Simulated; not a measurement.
Computed with DFT PBE, scalar-relativistic, plane waves, PAW. Settings: cutoff 420 eV, Γ-centred meshes spaced at most about 0.3 Å⁻¹ (2π included), Gaussian smearing. No spin polarisation in the final relaxations.

Temperature and zero-point effects are left out.

Compare these two cells of LaBr3, each relaxed at this level.

A.

Space group Pm-3m (No. 221). a = 4.797 Å, b = 4.797 Å, c = 4.797 Å, α = 90.00°, β = 90.00°, γ = 90.00°
```
atom  site  symmetry       x       y       z
  La    1a      m-3m  0.0000  0.0000  0.0000
  Br    3c    4/mm.m  0.0000  0.5000  0.5000
```

B.

Space group I4/mmm (No. 139). a = 4.582 Å, b = 4.582 Å, c = 17.322 Å, α = 90.00°, β = 90.00°, γ = 90.00°
```json
{"atom": "La", "site": "2a", "symmetry": "4/mmm", "x": "0.0000", "y": "0.0000", "z": "0.0000"}
{"atom": "Br", "site": "2b", "symmetry": "4/mmm", "x": "0.5000", "y": "0.5000", "z": "0.0000"}
{"atom": "Br", "site": "4e", "symmetry": "4mm", "x": "0.5000", "y": "0.5000", "z": "0.3431"}
```

Task: Which would you expect to be lower, and how large is the difference?

Result: B is lower, by 168 meV/atom. A has space group Pm-3m (No. 221), 27.6 Å³/atom and a gap of 0.83 eV on its mesh; B has space group I4/mmm (No. 139), 45.5 Å³/atom and a gap of 1.34 eV. Counting Br atoms around La (those within 1.25 times the shortest such distance or 1.15 times the sum of covalent radii; a plus sign parts nearer from farther groups), A has La 12 and B has La 2+4. In A, around La lie 12 Br at 3.39 Å; Br is surrounded by 4 La at 3.39 Å and 8 Br at 3.39 Å. In B, La is surrounded by 2 Br at 2.72 Å and 4 Br at 3.24 Å; Br on a site of symmetry 4/mmm is surrounded by 4 La at 3.24 Å; Br on a site of symmetry 4mm has 1 La at 2.72 Å. Both come from invented guesses. The part of the Crystallography Open Database at hand lists LaBr3 in space group No. 176, which no cell shown has.

Weakly bound directions are ill-defined at this level, which has no dispersion term (I4/mmm), and this can change margins and order among such cells. Kohn–Sham gaps at this level usually fall short of measured ones. Cells relaxed within their symmetry can be saddle points.

Of two of the runs behind this (PBE cell relaxation; inputs of 4 atoms), the shorter took 12 s of wall time and the longer 70 s, on one thread of Arm Neoverse V2. Launch command: `dft run input.yaml --threads 1 --pin off --max-ram 2560MiB --backend cpu --events-out ev --progress --plain --runs-dir out`. The hosts were shared, so the times are rough. The program was a development build.
